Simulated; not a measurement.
input.yaml

```yaml
crystal:
  lattice:
    - [0.0, 2.1858624976, 2.1858624976]
    - [2.1858624976, 0.0, 2.1858624976]
    - [2.1858624976, 2.1858624976, 0.0]
  atoms:
    - { symbol: As, position: [0.0, 0.0, 0.0] }
hamiltonian:
  xc: pbe
  pseudopotentials:
    kind: paw
    paw:
      As: "pseudopotentials/As.paw"
basis:
  ecutwfc: 420
  fft_grid_basis: typed
kpoints:
  mp_grid: { grid: [21, 21, 21], shift: [0, 0, 0] }
magnetization:
  spin_polarized: false
scf:
  occupations: { method: fermi_dirac, width: 0.1 }
output:
  stress: true
```

Output

```
Engine: dft, x86_64-unknown-linux-gnu
Pseudopotentials: kind: paw
Pseudopotential: As, paw, valence charge 15, recommended cutoff 420 eV (normal) 
Functional definition: PBE
  parameter kappa = 0.804
  parameter beta = 0.06672455060314922
  exchange = pbe_x(kappa = kappa, mu = beta*pi^2/3)
  correlation = pbe_c(beta = beta)
Crystal: 1 atoms, lattice volume = 20.888 Å³
Basis set: ecut = 420 eV, 411 PW (Γ)
Bands: 12, of which v1, the nominal top of the filled ones, is band 8 counted from 1 (7 counted from 0)
Symmetry: 48 space group operations
Space group: Fm-3m (ITA 225), of the structure as read, at distance tolerance 2.8e-5 Å
k-points: 286 of 9261
Non-local potential: As, projectors of the file, l = 0: 2, l = 1: 2, l = 2: 3, l = 3: 1
PAW form: soft (Blöchl's): semilocal exchange-correlation on the pseudo side does not see the compensation charge
PAW one-centre angular grid: As, 590 points (default); XC on 64 Gauss nodes
Initial density: superposition of atomic densities (neutral atoms: chi_scale 0, normalization atom), corrected by the library's trained network
Initial wavefunctions: pseudopotential atomic-orbital guess
Functional: x = pbe(κ = 0.804, μ = 0.2195149727645171), c = pbe(β = 0.06672455060314922)
SCF iter   1: F=—  HF=-4855.571141 eV  |F-HF|=—  |Δ(HF+E_count)|=         —  Δρ=1.01e-3  dr2=8.98e-5  ethr=1.77e-3  ⟨swp⟩=5.0  Hψ=20532  notcnv=0
SCF iter   2: F=—  HF=-4855.571147 eV  |F-HF|=—  |Δ(HF+E_count)|=   6.17e-6  Δρ=5.24e-4  dr2=1.74e-5  ethr=5.98e-7  ⟨swp⟩=2.1  Hψ=7626  notcnv=0
SCF iter   3: F=—  HF=-4855.571195 eV  |F-HF|=—  |Δ(HF+E_count)|=   4.83e-5  Δρ=2.69e-4  dr2=4.76e-6  ethr=1.16e-7  ⟨swp⟩=2.0  Hψ=5489  notcnv=0
SCF iter   4: F=—  HF=-4855.571212 eV  |F-HF|=—  |Δ(HF+E_count)|=   1.71e-5  Δρ=3.90e-5  dr2=2.81e-7  ethr=3.17e-8  ⟨swp⟩=2.0  Hψ=4072  notcnv=0
iter 5 did not close the SCF: its close was put off for the readings that it lacked (scf_convergence_deferred on its scf_iter line)
SCF iter   5: F=-4855.571212 eV  HF=-4855.571212 eV  |F-HF|=6.83e-8  |Δ(HF+E_count)|=   7.51e-8  Δρ=2.14e-5  dr2=8.93e-8  ethr=1.87e-9  ⟨swp⟩=2.3  Hψ=5445  notcnv=0
SCF iter   6: F=-4855.571212 eV  HF=-4855.571212 eV  |F-HF|=1.23e-9  |Δ(HF+E_count)|=   3.72e-8  Δρ=2.88e-6  dr2=1.49e-9  ethr=5.95e-10  ⟨swp⟩=2.2  Hψ=12155  notcnv=0
SCF 1 converged in 6 iterations: F = -4855.571212 eV  dr2 = 1.49e-9
SCF converged after 6 iterations
Free energy (F): -4855.571212 eV
Harris-Foulkes:  -4855.571212 eV  (|F-HF|=1.23e-9)
Internal energy: -4855.551055 eV  (E = F + TS)
E sigma→0 (E₀):  -4855.561133 eV
Entropy (-TS):   -0.020158 eV (-20.158 meV/atom)
Fermi energy:    11.022825 eV
--- Per-component energies (eV) ---
  E_band       = -226.965544
  E_kinetic    = 100.536140
  E_local      = -1534.957277  (includes V_loc(G=0)·N_el)
  E_nonlocal   = -671.188072
  E_hartree    = 861.440592
  E_xc         = -78.541944
  E_vxc        = -78.263545  (∫ρ·V_xc dr)
  E_paw        = -1833.901591  (= ΣΔE_a)
  E_vpaw       = 234.024548  (= ΣTr[D̂ρ^β])
  E_aug_tail   = 0.000008  (compensation charges beyond the density's cutoff)
  E_ewald      = -1698.938910
  E_smearing   = -0.020158  (= −TS)
  E_closure    = -0.000000  (closes the sum)
  Σ components = -4855.571212   (vs F -4855.571212, Δ=0.00e0)
--- Stress (GPa, compression-positive) ---
       -5.226905       0.000000      -0.000000
       -0.000000      -5.226905       0.000000
        0.000000       0.000000      -5.226905
  P = ⅓ Tr σ = -5.2269 GPa (-52.269 kbar)
```

Time and hardware: the PBE equation of state behind this took 7.7 s of wall time on one thread (processor not recorded). The program was a development build.
